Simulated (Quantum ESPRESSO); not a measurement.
VAs:

```xyz
2
Lattice="3.0681 0.0000 0.0000 0.0000 3.0681 0.0000 0.0000 0.0000 3.0681" Properties=species:S:1:pos:R:3 pbc="T T T"
V     0.0000    0.0000    0.0000
As    1.5341    1.5341    1.5341
```

The cell was built by a generator and needn't be a form met in nature.

```yaml
Program: Quantum ESPRESSO 7.5
Task: single point
Functional: PBE
Potentials_or_basis: SSSP 1.3 efficiency PBE
Cutoff: 748 eV
Density_cutoff: 5987 eV
k_mesh: 9 × 9 × 9
Occupations: fermi-dirac, width 0.05 eV
Spin: collinear spin, ferromagnetic start
Starting_moments: "[2.0, 0.0] μB"
```

On this cell: pressure 0.8 GPa; largest force zero by symmetry; net moment 0.00 μB per cell; band gap on the k mesh none (metal or under the smearing width).

The same run follows on a disturbed copy (atoms moved at random, drawn with an rms of 0.05 Å):

```
V As
1.0
     3.06811    0.00000    0.00000
     0.00000    3.06811    0.00000
     0.00000    0.00000    3.06811
V As
1 1
Direct
  0.00941 0.99726 0.99805
  0.50570 0.49801 0.50883
```

Q: What changes?

A: The energy (extrapolated to zero smearing) moves by +1.1 meV/atom; pressure 0.9 GPa; largest force 0.121 eV/Å; net moment 0.00 μB per cell; band gap on the k mesh none (metal or under the smearing width).

Forces on the atoms (eV/Å):
```
V   -0.040  0.008  0.114
As   0.040 -0.008 -0.114
```

Stress tensor (GPa, compression positive):
```
 0.88 -0.01 -0.08
-0.01  0.89  0.02
-0.08  0.02  0.84
```

Cost: of two timed runs behind this (PBE single point; inputs of 2 atoms), the shorter took 56 s of wall time and the longer 7.4 min, on one thread of Arm Neoverse V1. Launch command: `OMP_NUM_THREADS=1 pw.x -in pw.in > pw.out`. The hosts were shared, so the times are rough.
